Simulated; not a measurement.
# Relaxing CsHgCl3

These are results of DFT PBE, scalar-relativistic, plane waves, PAW, not measurements. Cutoff 420 eV, Γ-centred k mesh, Gaussian smearing, no spin polarisation in the final step.

CsHgCl3 was placed on the hexagonal perovskite (2H) structure type (P6_3/mmc, No. 194), with Cs in place of Ba, Hg in place of Ni, Cl in place of O, at a guessed volume.

```xyz
10
Lattice="7.5453 0.0000 0.0000 -3.7727 6.5344 0.0000 0.0000 0.0000 6.4464" Properties=species:S:1:pos:R:3 pbc="T T T"
Cs    0.0000    4.3563    4.8348
Cs    3.7727    2.1781    1.6116
Hg    0.0000    0.0000    3.2232
Hg    0.0000    0.0000    0.0000
Cl    0.0000    1.9081    1.6116
Cl    5.8929    0.9540    4.8348
Cl    3.7727    4.6264    4.8348
Cl   -2.1202    5.5804    1.6116
Cl    2.1202    5.5804    1.6116
Cl    1.6524    0.9540    4.8348
```

Cell and atoms relax at zero pressure; the relaxation can't lower the symmetry of the start. After a coarse first stage the cell is made exact in the group found at 0.06 Å.

Energies over the elements count from the elements' standard structures at the same level (Cl₂ as a molecule), with no empirical corrections.

Question: Describe the relaxed structure.

Answer: It keeps P6_3/mmc (No. 194). The result still has the hexagonal perovskite (2H) structure. Conventional cell: a = 7.566 Å, c = 6.780 Å. Around Cs lie 6 Cl at 3.78 Å and 6 Cl at 4.06 Å (next Hg at 4.69 Å); Hg is coordinated by 6 Cl at 2.72 Å and 2 Hg at 3.39 Å; Cl has 2 Hg at 2.72 Å.

```xyz
10
Lattice="7.5662 0.0000 0.0000 -3.7831 6.5525 0.0000 0.0000 0.0000 6.7798" Properties=species:S:1:pos:R:3 pbc="T T T"
Cs    0.0000    4.3683    5.0848
Cs    3.7831    2.1842    1.6949
Hg    0.0000    0.0000    3.3899
Hg    0.0000    0.0000    0.0000
Cl    0.0000    2.1304    1.6949
Cl    5.7213    1.0652    5.0848
Cl    3.7831    4.4222    5.0848
Cl   -1.9382    5.4873    1.6949
Cl    1.9382    5.4873    1.6949
Cl    1.8449    1.0652    5.0848
```

Question: What are its volume, energy, density and gap?

Answer: The volume per atom is 33.61 Å³. The density is 4.35 g/cm³, the energy over the elements is -1.212 eV/atom and the gap on the 6×6×4 mesh is 2.30 eV.

The final run used a 6×6×4 mesh on its 10-atom cell and 0.02 eV smearing. Spin–orbit coupling is left out. A structure relaxed within its symmetry needn't be a true minimum.

Cost: 3 runs of about 2.3 core-minutes in all, on Arm Neoverse V1 (shared hosts).